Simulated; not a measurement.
**Strain and the gap of CaF2 (fluorite)**

CaF2 in the fluorite structure, relaxed with r2SCAN. Space group Fm-3m (No. 225), cubic; conventional cell a = 5.439 Å, 13.41 Å³ an atom. Around Ca lie 8 F at 2.36 Å; around F lie 4 Ca at 2.36 Å.

The axes x, y and z are those of this cell:
```
Ca F
1.0
     0.00000    2.71959    2.71959
     2.71959    0.00000    2.71959
     2.71959    2.71959    0.00000
Ca F
1 2
Direct
  0.00000 0.00000 0.00000
  0.25000 0.25000 0.25000
  0.75000 0.75000 0.75000
```

Unstrained: The PBE gap is indirect, 7.376 eV (X to Γ), below the direct gap of 7.633 eV at Γ. r2SCAN gives an indirect gap of 8.032 eV, from X to Γ; the least direct gap is 8.293 eV at Γ. The HSE06 gap is indirect, 9.449 eV (X to Γ), below the direct gap of 9.719 eV at Γ. Meshes: PBE 8×8×8, r2SCAN 8×8×8, HSE06 6×6×6. Strains are changes of length per length. After each strain the atoms were relaxed again with r2SCAN within the symmetry that the strain leaves, so tilts or polar shifts that break it weren't tested; points keep the names that they have in the unstrained zone. Calculated for a static, non-magnetic cell.

Changes of the least gap in eV (an overlap counts as a negative gap):
```json
{"strain": "uniaxial +3.68 % along [111]", "volume change (%)": "+3.7", "space group": "R-3m", "PBE": "-0.213", "r2SCAN": "-0.211", "HSE06": "-0.226", "energy rise, r2SCAN (meV/atom)": "7.0"}
{"strain": "epitaxial +5.0 % in the xy plane, free normal strain -2.43 %", "volume change (%)": "+7.6", "space group": "I4/mmm", "PBE": "-0.804", "r2SCAN": "-0.810", "HSE06": "-0.827", "energy rise, r2SCAN (meV/atom)": "37.1"}
{"strain": "uniaxial +0.71 % along z", "volume change (%)": "+0.7", "space group": "I4/mmm", "PBE": "-0.057", "r2SCAN": "-0.057", "HSE06": "-0.059", "energy rise, r2SCAN (meV/atom)": "0.4"}
```

Uniaxial +3.68 % along [111], other directions held. HSE06: the gap goes from 9.449 to 9.223 eV (-0.226 eV). Stress change with r2SCAN, compression positive: xx -2.90, yy -2.90, zz -2.90, xy -0.72, xz -0.72, yz -0.72 GPa.

Epitaxial +5.0 % in the xy plane, free normal strain -2.43 %. HSE06: the gap goes from 9.449 to 8.622 eV (-0.827 eV). Stress change with r2SCAN, compression positive: xx -8.29, yy -8.29, zz +0.04 GPa.

Uniaxial +0.71 % along z, other directions held. HSE06: the gap goes from 9.449 to 9.390 eV (-0.059 eV). Stress change with r2SCAN, compression positive: xx -0.34, yy -0.34, zz -1.20 GPa.

The meshes of the hybrids are coarse, so their gaps aren't converged to the digits shown.

Wall times with 3 atoms in the input: PBE single point (4 runs), 0.71 to 0.96 s each on 2 to 4 threads; r2SCAN single point (4 runs), 1.6 to 1.9 s each on 2 to 4 threads; HSE06 single point (4 runs), 13 to 26 s each on 2 to 4 threads, plus one NVIDIA H100 GPU for one of the runs. They ran on 2 to 4 threads of AMD EPYC 7R13 (Zen 3) or Arm Neoverse V2, plus one NVIDIA H100 GPU for one of the runs. Launch command of the longest: `dft run input.yaml --threads 4 --pin off --max-ram 3686MiB --backend cpu --events-out ev --progress --plain --runs-dir out`. The times give a sense of scale, and aren't a controlled comparison. The hosts were shared, so the times are rough. The program was a development build.
